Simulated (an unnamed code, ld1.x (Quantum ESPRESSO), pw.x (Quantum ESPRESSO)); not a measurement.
Equation-of-state test of one PAW potential (hydrogen)

```json
{
  "Element": "hydrogen",
  "Generator": "ld1.x (Quantum ESPRESSO) 7.5",
  "Type": "PAW",
  "Functional": "LDA (PW92)",
  "Relativity": "scalar-relativistic",
  "Frozen core": "none",
  "Valence charge": "1",
  "Reference configuration": "1s1",
  "Partial waves": "1s (bound): rcut 1.20, rcutus 1.55 bohr; 1s channel at 0.5 Ry: rcut 1.20, rcutus 1.55 bohr; 2p channel at 0.45 Ry: rcut 1.05, rcutus 1.45 bohr; 2p channel at 2.7 Ry: rcut 1.05, rcutus 1.45 bohr",
  "Local potential": "all-electron potential smoothed inside 1.35 bohr (lloc = -1)",
  "Core correction": "none",
  "Augmentation charge": "PSQ, inside the norm-conserving radii"
}
```

Crystal test: fcc H in pw.x 7.5, no spin, 18³ k-points, Fermi–Dirac smearing 0.01 Ry, cutoffs 40/360 Ry. The reference is all-electron LAPW (unnamed code) with the same functional, mesh and smearing; V0 and B0 come from Birch–Murnaghan fits to the pressures at five volumes. Errors are pseudo minus all-electron; Δ is the rms difference of the E(V) curves that follow from these fits, minima aligned, over ±6 % about the mean V0. Mesh and smearing are coarse, so the numbers serve the comparison and aren't converged zero-temperature values; the lattice is a test structure that the element need not adopt.

| V (Å³/atom) | P all-electron (GPa) | P pseudo (GPa) |
| --- | --- | --- |
| 2.769 | 6.24 | 6.57 |
| 2.842 | 2.89 | 3.19 |
| 2.915 | -0.13 | 0.14 |
| 2.988 | -2.84 | -2.59 |
| 3.061 | -5.28 | -5.06 |

All-electron: a0 = 2.267 Å (V0 = 2.91 Å³/atom), B0 = 114.7 GPa.

Pseudopotential: mean pressure error (GPa): +0.27; a0 (Å): 2.269; a0 error (%): +0.08; B0 error (%): +0.2; Δ (meV/atom): 0.2.

Question: At the middle volume, how do free energy and pressure move when the wave cutoff is lowered (ecutrho held at 360 Ry)?

Answer:

```json
{"cutoff (Ry)": "18", "shift of F (meV/atom)": "+4.4", "shift of P (GPa)": "-0.90"}
{"cutoff (Ry)": "24", "shift of F (meV/atom)": "+1.5", "shift of P (GPa)": "-0.13"}
{"cutoff (Ry)": "32", "shift of F (meV/atom)": "+0.7", "shift of P (GPa)": "-0.09"}
```

Input at the middle volume:

```
&control
  calculation='scf', prefix='x', pseudo_dir='./', outdir='./tmp', tstress=.true., disk_io='low'
/
&system
  ibrav=0, nat=1, ntyp=1, ecutwfc=40, ecutrho=360, nbnd=7,
  occupations='smearing', smearing='fd', degauss=0.01
/
&electrons
  conv_thr=1e-09, mixing_beta=0.4, electron_maxstep=70
/
ATOMIC_SPECIES
H 1.0 H.UPF
CELL_PARAMETERS angstrom
  0.00000000 1.13379931 1.13379931
  1.13379931 0.00000000 1.13379931
  1.13379931 1.13379931 0.00000000
ATOMIC_POSITIONS crystal
H 0.0000 0.0000 0.0000
K_POINTS automatic
18 18 18 0 0 0
```

```bash
pw.x < H.scf.in > H.scf.out
```

Lines of the output:

```
Message from routine setup:
     using ibrav=0 with symmetry is DISCOURAGED, use correct ibrav instead
     lattice parameter (alat)  =       3.0301  a.u.
     unit-cell volume          =      19.6714 (a.u.)^3
     number of electrons       =         1.00
     number of Kohn-Sham states=            7
     kinetic-energy cutoff     =      40.0000  Ry
     charge density cutoff     =     360.0000  Ry
     scf convergence threshold =      1.0E-09
     Exchange-correlation= SLA  PW   NOGX NOGC
     number of k points=   195  Fermi-Dirac smearing, width (Ry)=  0.0100
     iteration #  1     ecut=    40.00 Ry     beta= 0.40
     total energy              =      -1.07237630 Ry
     estimated scf accuracy    <       0.00037355 Ry
     iteration #  2     ecut=    40.00 Ry     beta= 0.40
     total energy              =      -1.07216720 Ry
     estimated scf accuracy    <       0.00010253 Ry
     iteration #  3     ecut=    40.00 Ry     beta= 0.40
     total energy              =      -1.07219637 Ry
     estimated scf accuracy    <       0.00000044 Ry
     iteration #  4     ecut=    40.00 Ry     beta= 0.40
     total energy              =      -1.07219616 Ry
     estimated scf accuracy    <       0.00000001 Ry
     iteration #  5     ecut=    40.00 Ry     beta= 0.40
     total energy              =      -1.07219621 Ry
     estimated scf accuracy    <          8.8E-09 Ry
     iteration #  6     ecut=    40.00 Ry     beta= 0.40
     the Fermi energy is     4.0907 ev
!    total energy              =      -1.07219621 Ry
     estimated scf accuracy    <          2.3E-10 Ry
     smearing contrib. (-TS)   =      -0.00044535 Ry
     convergence has been achieved in   6 iterations
          total   stress  (Ry/bohr**3)                   (kbar)     P=        1.42
```

The run at the middle volume (195 k-points, 6 iterations) took about 1.7 s on one core of a shared host (Neoverse-V1, 64 threads, 503 GiB, load 37).
